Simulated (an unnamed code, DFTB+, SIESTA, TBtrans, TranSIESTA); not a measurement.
# Transport through diisocyanobenzene between two C chains (relaxed at zero bias, lead layers held), part 2 of 3

A study of how the conductance of diisocyanobenzene between two C chains (relaxed at zero bias, lead layers held) changes with the level of theory. The current runs along the third cell vector; the first and last atoms are layers of the leads.

SIESTA 5.4.2, the unnamed code, TranSIESTA 5.4.2, TBtrans 5.4.2 and DFTB+ 25.1 with libNEGF; PBE, numerical atomic orbitals (DZP), PseudoDojo norm-conserving files converted to PSML; other levels are named step by step (the session's first sound run).

So far, transmission at the Fermi level: step 3 (the same cell by plane waves, PBE) 0.610; step 6 (TBtrans, PBE PseudoDojo norm-conserving, case PBE, DZP) 0.590. Also open channels of the lead: step 6 2.00.

### Step 7. Self-consistent junction, 0 V, case basis SZP

This step: PBE, numerical atomic orbitals (SZP), PseudoDojo norm-conserving files converted to PSML; open system by non-equilibrium Green functions (TranSIESTA 5.4.2).

Changed here: basis SZP. A smaller basis is cheaper as a rule and a larger one more complete; the conductance shows what that is worth. The electrode was run again at this level first.

DEV.fdf reads:

```
SystemLabel DEV
NumberOfAtoms 30
NumberOfSpecies 3
%block ChemicalSpeciesLabel
  1 6 C
  2 7 N
  3 1 H
%endblock ChemicalSpeciesLabel
LatticeConstant 1.0 Ang
%block LatticeVectors
  10.816016 0.000000 0.000000
  0.000000 9.000000 0.000000
  0.000000 0.000000 29.995723
%endblock LatticeVectors
AtomicCoordinatesFormat Ang
%block AtomicCoordinatesAndAtomicSpecies
  5.408008 4.500000 0.640000 1
  5.408008 4.500000 1.920000 1
  5.408008 4.500000 3.200000 1
  5.408008 4.500000 4.480000 1
  5.408008 4.500000 5.760000 1
  5.408008 4.500000 7.040000 1
  5.408008 4.500000 8.353635 1
  5.408008 4.500000 9.660385 1
  5.408008 4.499999 10.976126 1
  5.408008 4.499999 12.201990 2
  5.408009 4.499999 13.558008 1
  3.219394 4.499996 13.735765 3
  7.596626 4.500005 13.735764 3
  6.641532 4.500000 14.298170 1
  4.174487 4.499998 14.298172 1
  6.641532 4.499997 15.697554 1
  4.174488 4.500000 15.697556 1
  7.596625 4.499995 16.259959 3
  3.219395 4.500004 16.259962 3
  5.408011 4.499998 16.437721 1
  5.408012 4.499998 17.793696 2
  5.408010 4.499999 19.019651 1
  5.408008 4.500000 20.335314 1
  5.408008 4.500000 21.642092 1
  5.408008 4.500000 22.955723 1
  5.408008 4.500000 24.235723 1
  5.408008 4.500000 25.515723 1
  5.408008 4.500000 26.795723 1
  5.408008 4.500000 28.075723 1
  5.408008 4.500000 29.355723 1
%endblock AtomicCoordinatesAndAtomicSpecies
XC.Functional GGA
XC.Authors PBE
PAO.BasisSize SZP
PAO.EnergyShift 0.01 Ry
PAO.SplitNorm 0.15
Mesh.Cutoff 300 Ry
ElectronicTemperature 300 K
Spin non-polarized
MaxSCFIterations 200
SCF.MustConverge true
SCF.DM.Tolerance 0.002
SCF.H.Tolerance 0.03 eV
TS.SCF.DM.Tolerance 0.0001
TS.SCF.H.Tolerance 2.205e-04 Ry
SCF.Mixer.Method Pulay
SCF.Mixer.Weight 0.1
SCF.Mixer.History 10
WriteMullikenPop 1
%block kgrid.MonkhorstPack
  1 0 0 0.0
  0 1 0 0.0
  0 0 6 0.0
%endblock kgrid.MonkhorstPack
%block TS.Elecs
  Left
  Right
%endblock TS.Elecs
%block TS.Elec.Left
  HS ELEC.TSHS
  DM-init bulk
  chemical-potential Left
  semi-inf-direction -A3
  electrode-position 1
  bulk true
  Eta 0.0001 eV
  Out-of-core true
  tbt.Out-of-core false
%endblock TS.Elec.Left
%block TS.Elec.Right
  HS ELEC.TSHS
  DM-init bulk
  chemical-potential Right
  semi-inf-direction +A3
  electrode-position end -1
  bulk true
  Eta 0.0001 eV
  Out-of-core true
  tbt.Out-of-core false
%endblock TS.Elec.Right
%block TS.ChemPots
  Left
  Right
%endblock TS.ChemPots
%block TS.ChemPot.Left
  mu V/2
  contour.eq
    begin
      C-Left
      T-Left
    end
%endblock TS.ChemPot.Left
%block TS.Contour.C-Left
  part circle
  from -40.0 eV + V/2 to -10 kT + V/2
  points 25
  method g-legendre
%endblock TS.Contour.C-Left
%block TS.Contour.T-Left
  part tail
  from prev to inf
  points 10
  method g-fermi
%endblock TS.Contour.T-Left
%block TS.ChemPot.Right
  mu -V/2
  contour.eq
    begin
      C-Right
      T-Right
    end
%endblock TS.ChemPot.Right
%block TS.Contour.C-Right
  part circle
  from -40.0 eV - V/2 to -10 kT - V/2
  points 25
  method g-legendre
%endblock TS.Contour.C-Right
%block TS.Contour.T-Right
  part tail
  from prev to inf
  points 10
  method g-fermi
%endblock TS.Contour.T-Right
TS.Elecs.Neglect.Principal true
TS.Contours.Eq.Pole 2.5 eV
%block TS.Contours.nEq
  neq
%endblock TS.Contours.nEq
%block TS.Contour.nEq.neq
  part line
  from -|V|/2 - 5 kT to |V|/2 + 5 kT
  delta 0.02 eV
  method mid-rule
%endblock TS.Contour.nEq.neq
SaveElectrostaticPotential true
DM.UseSaveDM true
SolutionMethod transiesta
TS.Voltage 0 eV
TS.SCF.dQ.Converge false
TS.Contours.nEq.Eta 0.005 eV
```

Launch:

```sh
$ OMP_NUM_THREADS=1 mpirun -n 2 siesta DEV.fdf > szp.scf0.out
```

This step gave:

| Quantity | Value |
| --- | --- |
| orbitals | 250 |
| excess charge of the open region | -0.131 e |

The open region is not held to a fixed charge; it ends 0.13 electron under neutrality, which is much: levels can be shifted. The largest force on an atom between the electrode layers and over 3 Å from them is 1.6 eV/Å.

### Step 8. T(E) at 0 V, case basis SZP

This step: PBE, numerical atomic orbitals (SZP), PseudoDojo norm-conserving files converted to PSML; open system by non-equilibrium Green functions (TBtrans 5.4.2).

TBT.fdf reads:

```
TS.Voltage 0 eV
%block TBT.k
  1 0 0 0.0
  0 1 0 0.0
  0 0 1 0.0
%endblock TBT.k
%block TBT.Contour.line
  from -2.0125 eV to 2.0125 eV
  delta 0.025 eV
  method mid-rule
%endblock TBT.Contour.line
TBT.T.Bulk true
TBT.DOS.Gf true
TBT.T.Eig 3
TBT.Elecs.Eta 0.0001 eV
TBT.DOS.A true
TBT.Current.Orb true
%include DEV.fdf
```

Launch:

```sh
$ OMP_NUM_THREADS=1 mpirun -n 2 tbtrans TBT.fdf > szp.tbt0.out
```

One spin. Transmission against energy, zero at the Fermi level:

```csv
energy (eV),transmission
-2.000,0.922
-1.900,0.885
-1.800,0.846
-1.700,0.808
-1.600,0.771
-1.500,0.739
-1.400,0.709
-1.300,0.684
-1.200,0.662
-1.100,0.644
-1.000,0.629
-0.900,0.617
-0.800,0.607
-0.700,0.600
-0.600,0.595
-0.500,0.592
-0.400,0.590
-0.300,0.589
-0.200,0.590
-0.100,0.591
0.000,0.592
0.100,0.594
0.200,0.596
0.300,0.599
0.400,0.601
0.500,0.604
0.600,0.606
0.700,0.609
0.800,0.612
0.900,0.615
1.000,0.619
1.100,0.623
1.200,0.629
1.300,0.635
1.400,0.643
1.500,0.652
1.600,0.663
1.700,0.676
1.800,0.692
1.900,0.710
2.000,0.731
```

The conductance is 0.592 G0, within 0.5 % of that of the case PBE, DZP. At the Fermi level one eigenchannel carries it, with T = 0.59.

### Step 9. The source contact

This step: DFTB with the mio-1-1 Slater-Koster set, self-consistent charges, non-equilibrium Green functions with a Poisson solver (DFTB+ 25.1 with libNEGF).

Changed here: DFTB, mio. A cheaper Hamiltonian on the same geometry shows what the approximation costs. DFTB+ wants the junction with two more principal layers on either side as contacts, as in geo.gen. Each contact's Hamiltonian, charges and Fermi level come from a bulk run of its two layers; for a wire the k-points stand on the first axis by the program's rule. The drain runs alike.

dftb_in.hsd reads:

```
Geometry = GenFormat {
  <<< "geo.gen"
}
Transport {
  Device {
    AtomRange = 1 30
    FirstLayerAtoms = 1 7 25
  }
  Contact {
    Id = "source"
    AtomRange = 31 42
  }
  Contact {
    Id = "drain"
    AtomRange = 43 54
  }
  Task = ContactHamiltonian {
    ContactId = "source"
  }
}
Hamiltonian = DFTB {
  SCC = Yes
  SccTolerance = 1e-05
  MaxSccIterations = 250
  Mixer = Broyden {
    MixingParameter = 0.05
  }
  SlaterKosterFiles = Type2FileNames {
    Prefix = "skf/"
    Separator = "-"
    Suffix = ".skf"
  }
  MaxAngularMomentum {
    C = "p"
    N = "p"
    H = "s"
  }
  TruncateSKRange = {
    SKMaxDistance [Angstrom] = 5.76
    HardCutoff = Yes
  }
  Filling = Fermi {
    Temperature [K] = 300
  }
  KPointsAndWeights = SupercellFolding {
    24 0 0
    0 1 0
    0 0 1
    0.5 0.0 0.0
  }
}
ParserOptions {
  ParserVersion = 14
}
```

geo.gen reads:

```
54 C
  C N H
   1 1     5.408008     4.500000     0.640000
   2 1     5.408008     4.500000     1.920000
   3 1     5.408008     4.500000     3.200000
   4 1     5.408008     4.500000     4.480000
   5 1     5.408008     4.500000     5.760000
   6 1     5.408008     4.500000     7.040000
   7 1     5.408008     4.500000     8.353635
   8 1     5.408008     4.500000     9.660385
   9 1     5.408008     4.499999    10.976126
  10 2     5.408008     4.499999    12.201990
  11 1     5.408009     4.499999    13.558008
  12 3     7.596626     4.500005    13.735764
  13 3     3.219394     4.499996    13.735765
  14 1     6.641532     4.500000    14.298170
  15 1     4.174487     4.499998    14.298172
  16 1     6.641532     4.499997    15.697554
  17 1     4.174488     4.500000    15.697556
  18 3     7.596625     4.499995    16.259959
  19 3     3.219395     4.500004    16.259962
  20 1     5.408011     4.499998    16.437721
  21 2     5.408012     4.499998    17.793696
  22 1     5.408010     4.499999    19.019651
  23 1     5.408008     4.500000    20.335314
  24 1     5.408008     4.500000    21.642092
  25 1     5.408008     4.500000    22.955723
  26 1     5.408008     4.500000    24.235723
  27 1     5.408008     4.500000    25.515723
  28 1     5.408008     4.500000    26.795723
  29 1     5.408008     4.500000    28.075723
  30 1     5.408008     4.500000    29.355723
  31 1     5.408008     4.500000    -7.040000
  32 1     5.408008     4.500000    -5.760000
  33 1     5.408008     4.500000    -4.480000
  34 1     5.408008     4.500000    -3.200000
  35 1     5.408008     4.500000    -1.920000
  36 1     5.408008     4.500000    -0.640000
  37 1     5.408008     4.500000   -14.720000
  38 1     5.408008     4.500000   -13.440000
  39 1     5.408008     4.500000   -12.160000
  40 1     5.408008     4.500000   -10.880000
  41 1     5.408008     4.500000    -9.600000
  42 1     5.408008     4.500000    -8.320000
  43 1     5.408008     4.500000    30.635723
  44 1     5.408008     4.500000    31.915723
  45 1     5.408008     4.500000    33.195723
  46 1     5.408008     4.500000    34.475723
  47 1     5.408008     4.500000    35.755723
  48 1     5.408008     4.500000    37.035723
  49 1     5.408008     4.500000    38.315723
  50 1     5.408008     4.500000    39.595723
  51 1     5.408008     4.500000    40.875723
  52 1     5.408008     4.500000    42.155723
  53 1     5.408008     4.500000    43.435723
  54 1     5.408008     4.500000    44.715723
```

Launch:

```sh
$ OMP_NUM_THREADS=2 dftb+ > mio11.source.out
```

This step gave:

```yaml
fermi_energy: -4.966 eV
```

### Step 10. Transmission at zero bias, case DFTB, mio

Changed here: DFTB, mio. A cheaper Hamiltonian on the same geometry shows what the approximation costs. The hoppings are cut so that a layer touches its neighbours alone. The energy range is centred on the contact run's Fermi level.

Edit dftb_in.hsd of step 9 so:

```diff
@@ -11,2 +11,4 @@
     AtomRange = 31 42
+    Potential [eV] = 0
+    Temperature [K] = 300
   }
@@ -15,6 +17,6 @@
     AtomRange = 43 54
+    Potential [eV] = 0
+    Temperature [K] = 300
   }
-  Task = ContactHamiltonian {
-    ContactId = "source"
-  }
+  Task = UploadContacts {}
 }
@@ -44,7 +46,25 @@
   }
-  KPointsAndWeights = SupercellFolding {
-    24 0 0
-    0 1 0
-    0 0 1
-    0.5 0.0 0.0
+  Electrostatics = Poisson {
+    PoissonBox [Angstrom] = 18.38 14.00 30.00
+    MinimalGrid [Angstrom] = 0.5 0.5 0.5
+    PoissonAccuracy = 1e-6
+    SavePotential = Yes
+  }
+  Solver = GreensFunction {
+    Delta = 1e-05
+    ContourPoints = 20 20
+    LowestEnergy [eV] = -40.0
+    RealAxisStep [eV] = 0.02
+    EnclosedPoles = 3
+  }
+}
+Analysis {
+  TunnelingAndDos {
+    EnergyRange [eV] = -6.9659 -2.9659
+    EnergyStep [eV] = 0.025
+    Delta = 1e-05
+    Region {
+      Atoms = 7:24
+      Label = "channel"
+    }
   }
```

geo.gen is that of step 9.

Launch:

```sh
$ OMP_NUM_THREADS=2 dftb+ > mio11.v0.out
```

One spin. Transmission against energy, zero at the Fermi level:

```csv
energy (eV),transmission
-2.000,0.717
-1.900,0.648
-1.800,0.585
-1.700,0.529
-1.600,0.482
-1.500,0.443
-1.400,0.412
-1.300,0.389
-1.200,0.372
-1.100,0.360
-1.000,0.354
-0.900,0.352
-0.800,0.354
-0.700,0.359
-0.600,0.368
-0.500,0.379
-0.400,0.393
-0.300,0.409
-0.200,0.426
-0.100,0.444
0.000,0.462
0.100,0.481
0.200,0.501
0.300,0.520
0.400,0.539
0.500,0.559
0.600,0.579
0.700,0.599
0.800,0.620
0.900,0.642
1.000,0.665
1.100,0.688
1.200,0.713
1.300,0.738
1.400,0.764
1.500,0.790
1.600,0.816
1.700,0.842
1.800,0.867
1.900,0.891
2.000,0.914
```

The conductance is 0.462 G0, 22 % under that of the case PBE, DZP.

### Step 11. T(E) at 0 V, case DFTB without charge response

This step: DFTB with the cp2k-nonscc Slater-Koster set, no charge response, Green functions (DFTB+ 25.1 with libNEGF).

Changed here: DFTB without charge response. A cheaper Hamiltonian on the same geometry shows what the approximation costs. The hoppings are cut so that a layer touches its neighbours alone. The energy range is centred on the contact run's Fermi level.

dftb_in.hsd reads:

```
Geometry = GenFormat {
  <<< "geo.gen"
}
Transport {
  Device {
    AtomRange = 1 30
    FirstLayerAtoms = 1 7 25
  }
  Contact {
    Id = "source"
    AtomRange = 31 42
    Potential [eV] = 0
    Temperature [K] = 300
  }
  Contact {
    Id = "drain"
    AtomRange = 43 54
    Potential [eV] = 0
    Temperature [K] = 300
  }
  Task = UploadContacts {}
}
Hamiltonian = DFTB {
  SCC = No
  SlaterKosterFiles = Type2FileNames {
    Prefix = "skf/"
    Separator = "-"
    Suffix = ".skf"
  }
  MaxAngularMomentum {
    C = "p"
    N = "p"
    H = "s"
  }
  PolynomialRepulsive = SetForAll { Yes }
  TruncateSKRange = {
    SKMaxDistance [Angstrom] = 5.76
    HardCutoff = Yes
  }
  Filling = Fermi {
    Temperature [K] = 300
  }
  Solver = TransportOnly {}
}
Analysis {
  TunnelingAndDos {
    EnergyRange [eV] = -7.0591 -3.0591
    EnergyStep [eV] = 0.025
    Delta = 1e-05
    Region {
      Atoms = 7:24
      Label = "channel"
    }
  }
}
ParserOptions {
  ParserVersion = 14
}
```

geo.gen is that of step 10.

Launch:

```sh
$ OMP_NUM_THREADS=2 dftb+ > cp2knonscc.v0.out
```

One spin. Table of transmission by energy, zero at the Fermi level:

```csv
energy (eV),transmission
-2.000,0.885
-1.900,0.929
-1.800,0.968
-1.700,0.994
-1.625,1.00
-1.600,1.00
-1.500,0.986
-1.400,0.949
-1.300,0.893
-1.200,0.825
-1.100,0.754
-1.000,0.685
-0.900,0.621
-0.800,0.565
-0.700,0.517
-0.600,0.477
-0.500,0.443
-0.400,0.417
-0.300,0.395
-0.200,0.379
-0.100,0.367
0.000,0.359
0.100,0.354
0.200,0.352
0.300,0.353
0.400,0.356
0.500,0.363
0.600,0.371
0.700,0.382
0.800,0.395
0.900,0.410
1.000,0.427
1.100,0.445
1.200,0.466
1.300,0.488
1.400,0.511
1.500,0.536
1.600,0.561
1.700,0.587
1.800,0.614
1.900,0.640
2.000,0.667
```

The conductance is 0.359 G0, 0.61 times that of the case PBE, DZP.

### Step 12. The junction as a periodic cell, case GFN1-xTB

This step: GFN1-xTB Hamiltonian of the periodic cell between leads' self-energies (DFTB+ 25.1).

Changed here: GFN1-xTB. A cheaper Hamiltonian on the same geometry shows what the approximation costs. The periodic cell gives self-consistent charges, from which the Hamiltonian is then written out; one principal layer of the lead was run in the same way.

dftb_in.hsd reads:

```
Geometry = GenFormat {
  <<< "geo.gen"
}
Hamiltonian = xTB {
  Method = "GFN1-xTB"
  SccTolerance = 1e-06
  MaxSccIterations = 300
  Mixer = Broyden {
    MixingParameter = 0.1
  }
  Filling = Fermi {
    Temperature [K] = 300
  }
  KPointsAndWeights = SupercellFolding {
    1 0 0
    0 1 0
    0 0 2
    0.0 0.0 0.0
  }
}
Options {
  WriteChargesAsText = Yes
}
Analysis {
  MullikenAnalysis = Yes
  PrintForces = Yes
}
ParserOptions {
  ParserVersion = 14
}
```

geo.gen reads:

```
30 S
  C N H
   1 1     5.408008     4.500000     0.640000
   2 1     5.408008     4.500000     1.920000
   3 1     5.408008     4.500000     3.200000
   4 1     5.408008     4.500000     4.480000
   5 1     5.408008     4.500000     5.760000
   6 1     5.408008     4.500000     7.040000
   7 1     5.408008     4.500000     8.353635
   8 1     5.408008     4.500000     9.660385
   9 1     5.408008     4.499999    10.976126
  10 2     5.408008     4.499999    12.201990
  11 1     5.408009     4.499999    13.558008
  12 3     3.219394     4.499996    13.735765
  13 3     7.596626     4.500005    13.735764
  14 1     6.641532     4.500000    14.298170
  15 1     4.174487     4.499998    14.298172
  16 1     6.641532     4.499997    15.697554
  17 1     4.174488     4.500000    15.697556
  18 3     7.596625     4.499995    16.259959
  19 3     3.219395     4.500004    16.259962
  20 1     5.408011     4.499998    16.437721
  21 2     5.408012     4.499998    17.793696
  22 1     5.408010     4.499999    19.019651
  23 1     5.408008     4.500000    20.335314
  24 1     5.408008     4.500000    21.642092
  25 1     5.408008     4.500000    22.955723
  26 1     5.408008     4.500000    24.235723
  27 1     5.408008     4.500000    25.515723
  28 1     5.408008     4.500000    26.795723
  29 1     5.408008     4.500000    28.075723
  30 1     5.408008     4.500000    29.355723
  0.0 0.0 0.0
  10.816016 0.000000 0.000000
  0.000000 9.000000 0.000000
  0.000000 0.000000 29.995723
```

Launch:

```sh
$ OMP_NUM_THREADS=2 dftb+ > dftb.out
```

This step gave:

```
Fermi energy : -9.793 eV
```

(Continued in part 3 of 3.)

[Logs are printed without paths, hosts, clocks, repeated set-up lines and the standing remarks that a program may print on its own settings, such as how far it seeks lower states.]

[Hosts, paths, dates, database ids (printed as entryN), source tags and the programs' standing remarks are cut or masked in the printed files.]
